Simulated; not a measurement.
**In started in the widest void in bixbyite In2O3, 81 atoms, charge +3 (first site at 0.612, 0.613, 0.620 in fractions of the cell)**

All numbers come from an electronic-structure code (PAW, plane waves, no spin–orbit coupling) at the single k point (¼, ¼, ¼) without its symmetry partners. The atoms were relaxed with PBEsol in a fixed cell; other functionals are single points on those atoms unless said otherwise. The valence top and gap of the host come from its small cell on a dense mesh, with the band extrema sought between the mesh points, lined up by the mean potential, PBEsol gap 1.04 eV, HSE06 gap 2.59 eV. The charge correction uses an assumed dielectric constant of 9.

Relaxed structure:

```
CELL_PARAMETERS angstrom
10.16144 0.00000 0.00000
0.00000 10.16144 0.00000
0.00000 0.00000 10.16144
ATOMIC_POSITIONS crystal
In 0.24852 0.24841 0.24867
In 0.46217 0.00339 0.24456
In 0.03993 0.00202 0.75032
In 0.24439 0.46207 0.00364
In 0.75018 0.03981 0.00232
In 0.00351 0.24424 0.46233
In 0.00214 0.75005 0.04005
In 0.03669 0.49870 0.24840
In 0.24828 0.03658 0.49897
In 0.49883 0.24816 0.03683
In 0.53133 0.49747 0.25091
In 0.75180 0.53029 0.00399
In 0.24889 0.96492 0.99886
In 0.49760 0.25066 0.53149
In 0.53038 0.00374 0.75197
In 0.96503 0.99857 0.24905
In 0.74915 0.24455 0.24568
In 0.76733 0.44790 0.48148
In 0.25077 0.53121 0.49772
In 0.00383 0.75169 0.53054
In 0.99871 0.24877 0.96517
In 0.24553 0.74902 0.24484
In 0.48136 0.76717 0.44822
In 0.24469 0.24543 0.74930
In 0.44805 0.48128 0.76745
In 0.78763 0.78765 0.78788
In 0.24980 0.74877 0.75065
In 0.74887 0.75037 0.24997
In 0.75050 0.24970 0.74905
In 0.96754 0.49761 0.74863
In 0.74850 0.96743 0.49788
In 0.49770 0.74840 0.96771
In 0.62933 0.62913 0.62943
O 0.38975 0.15543 0.38093
O 0.61253 0.34327 0.38104
O 0.10895 0.15283 0.61665
O 0.38076 0.38964 0.15567
O 0.38088 0.61239 0.34355
O 0.61649 0.10880 0.15312
O 0.15554 0.38064 0.38990
O 0.34341 0.38081 0.61267
O 0.15297 0.61639 0.10906
O 0.10795 0.34323 0.11748
O 0.11736 0.10783 0.34348
O 0.34335 0.11723 0.10811
O 0.60982 0.65142 0.11977
O 0.38868 0.84392 0.11650
O 0.84302 0.88070 0.10776
O 0.65298 0.38099 0.11082
O 0.88082 0.10749 0.84316
O 0.65153 0.11948 0.61001
O 0.84403 0.11619 0.38883
O 0.38113 0.11058 0.65312
O 0.89097 0.34296 0.61384
O 0.89082 0.15305 0.11679
O 0.88914 0.37965 0.33379
O 0.88029 0.60901 0.15904
O 0.10761 0.84290 0.88098
O 0.11964 0.60971 0.65165
O 0.11633 0.38857 0.84415
O 0.11064 0.65285 0.38125
O 0.61367 0.89082 0.34331
O 0.11665 0.89067 0.15334
O 0.33366 0.88899 0.37998
O 0.15890 0.88016 0.60926
O 0.34313 0.61358 0.89108
O 0.37982 0.33357 0.88925
O 0.60913 0.15879 0.88045
O 0.15318 0.11654 0.89096
O 0.89581 0.65023 0.88869
O 0.88859 0.89570 0.65048
O 0.65026 0.88852 0.89605
O 0.61491 0.84061 0.61847
O 0.40776 0.65233 0.61681
O 0.88651 0.84394 0.38302
O 0.61825 0.61476 0.84090
O 0.61669 0.40761 0.65257
O 0.38285 0.88643 0.84421
O 0.84081 0.61809 0.61492
O 0.65244 0.61656 0.40787
O 0.84408 0.38277 0.88670
```

Chemical potentials μ are those of reference phases of the elements at zero temperature by the same functional (the usual solids, diamond for C, grey Sn, and the molecules H2, N2, O2, F2, Cl2, Br2 and S8).

```tsv
functional	E(defect) − E(host) − Σ nμ + q·E_VBM (eV)	monopole (eV)	alignment (eV)	formation energy at E_F = VBM (eV)	moment (μB)	wall time, shared host
PBEsol	-3.79	2.01	0.46	-1.32	0 (no spin)	7.7 s on NVIDIA GB300 (relaxation)
HSE06	-6.29	2.01	0.50	-3.78	0 (no spin)	39 s on NVIDIA GB300
```

Question: How does the monopole term follow by hand for this cubic cell?

Answer: q²·α·e²/(4πε₀)/(2εL) with the Madelung constant α = 2.837 and e²/4πε₀ = 14.40 eV·Å: 9 × 2.837 × 14.40 / (2 × 9 × 10.161) = 2.01 eV.

HSE06 one-electron levels near the gap (the ten most localised at most), from the host's valence top, not corrected for the charge's images:

```tsv
level (eV)	spin	filling	atoms sharing it	element of the atom with most weight
-0.09	both	2.00	42.5	spread
-0.04	both	2.00	37.7	spread
0.00	both	2.00	40.9	spread
0.01	both	2.00	41.5	spread
0.05	both	2.00	39.5	spread
0.07	both	2.00	36.2	spread
0.09	both	2.00	27.3	spread
0.13	both	2.00	34.5	spread
0.14	both	2.00	35.0	spread
0.15	both	2.00	40.7	spread
```

All elements are taken at their own reference at once; growth conditions shift these energies, within the limits that competing phases set.

One k point and a cell of this size can leave errors of several tenths of an eV in such numbers.
